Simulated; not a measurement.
## ⁹¹Zr nuclear quadrupole resonance in ZrO2 at a changed volume

Cell: a measured structure from the Crystallography Open Database (COD), relaxed with PBE at fixed cell and then changed (volume scaled by 0.96, ions relaxed).

Space group P2_1/c (No. 14); a = 5.0725, b = 5.1383, c = 5.2381 Å, β = 99.17°.

| site | Wyckoff | site symmetry | x | y | z |
| --- | --- | --- | --- | --- | --- |
| Zr | 4e | 1 | 0.2775 | 0.0406 | 0.2095 |
| O5 | 4e | 1 | 0.0819 | 0.3584 | 0.3230 |
| O9 | 4e | 1 | 0.4439 | 0.7596 | 0.4845 |

One atom of each set is listed.

The numbers come from a DFT calculation (PBE, plane waves and PAW, scalar-relativistic, 420 eV cutoff, Γ-centred 6×6×6 k-points, Fermi–Dirac smearing 0.02 eV).

⁹¹Zr: I = 5/2, Q = -176.0 mb (year-2017 value). Static lattice, zero field.

Q: The simulated lines lie at 4.13, 7.66 MHz. What are |C_Q|, η and |V_zz| at Zr?

A: For I = 5/2 and η = 0 the lines are 3|C_Q|/20 and twice that; η pulls their ratio below 2. Here |C_Q| = 25.9 MHz, η = 0.25 and |V_zz| = 6.08 × 10²¹ V/m². The calculation gives V_zz positive; the lines don't show the sign. The site has 7 O at 2.03–2.21 Å.

Without spin–orbit coupling (the program notes it for Zr) the gradients can shift by some per cent, and by up to a factor of two, as the program warns. At this changed cell the PBE pressure is 13 GPa.

The run behind this (12 atoms in its input) took 38 s of wall time on 4 threads of Arm Neoverse V2, with a peak memory of 0.9 GiB. The command was `dft run input.yaml --threads 4 --pin off --max-ram 8192MiB --backend cpu --events-out ev --progress --plain --runs-dir out`. The host was shared, so the time is rough. The program was a development build.
